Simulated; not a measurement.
**Relaxing mercury (diamond)**

These are results of DFT, PBEsol, plane waves (420 eV) with PAW, scalar-relativistic, not measurements. (PAW data from PBE, frozen cores regenerated.)

k-point mesh 9×9×9, Fermi-Dirac smearing 0.1 eV, no spin polarisation. Cell and atoms relax.

Starting structure:

```
Hg
1.0
     0.00000    3.14637    3.14637
     3.14637    0.00000    3.14637
     3.14637    3.14637    0.00000
Hg
2
Cartesian
  0.7866 0.7866 0.7866
  5.5062 5.5062 5.5062
```

Question: The pressure at the start is 4.3 GPa. By how much does the volume change?

Answer: From 31.15 to 36.45 Å³ per atom, 17.0 %. The final cell has a = 6.631 Å.

Question: How much energy does the relaxation gain?

Answer: 57.6 meV per atom.

Path of the relaxation (the plane waves are chosen anew near the end, which can shift the energy a little):

| step | E − E(final) (meV/atom) | V (Å³/atom) | P (GPa) | max force (eV/Å) |
| --- | --- | --- | --- | --- |
| 0 | 57.60 | 31.148 | 4.31 | 0.000 |
| 1 | 1.11 | 35.887 | 0.29 | 0.000 |
| 2 | 0.72 | 36.280 | 0.08 | 0.000 |
| 3 | 0.71 | 36.448 | 0.00 | 0.000 |
| 4 | 0.00 | 36.448 | 0.00 | 0.000 |

Cost: the PBEsol relaxation behind this (2 atoms in its input) took 4.9 s on 2 threads of Intel Xeon Platinum 8488C (Sapphire Rapids). Launch command: `dft run input.yaml --threads 2 --pin off --max-ram 5120MiB --backend cpu --events-out ev --progress --plain --runs-dir out`. The host was shared, so the time is rough. The program was a development build.
